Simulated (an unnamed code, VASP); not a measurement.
## TiSe: VASP beside the unnamed code

```
Ti Se
1.0
     0.00000    3.16386    3.16386
     3.16386    0.00000    3.16386
     3.16386    3.16386    0.00000
Ti Se
1 1
Cartesian
  0.0000 0.0000 0.0000
  1.5819 1.5819 1.5819
```

Change from the starting cell: volume scaled by 1.06.

Alike in both runs: task single point; functional PBE; k mesh 8 × 8 × 8; occupations fermi-dirac, width 0.05 eV; no spin polarisation.

|  | VASP | unnamed code |
| --- | --- | --- |
| version | VASP 6.6.1 | unnamed code |
| potentials or method | VASP PAW PBE potentials, release 64 (Ti_sv, Se) | unnamed-code PAW |
| plane-wave cutoff (eV) | 520 | 420 |
| valence electrons in the cell | 18 | 28 |

```tsv
	VASP	unnamed code	unnamed code less VASP
gap on the k mesh at the Fermi level (eV)	none	none	-
pressure (GPa)	-10.8	-10.9	-0.04
```

A gap of «none» marks a metal or a gap that the smearing closes. The functional is the same, so the differences come from potentials, cutoffs and numerics. The two sets of potentials don't hold the same shells in valence.

Time and hardware:

- unnamed code: 1.9 s of wall time on 1 thread of an Intel Xeon at 2.3 GHz, started by `dft run input.yaml --threads 1 --pin off --max-ram 3584MiB --backend cpu --events-out ev --progress --plain --runs-dir out`.

Each time is that of a single run on a shared host, so it is rough. A run may also have computed things that aren't shown. The unnamed code was a development build.
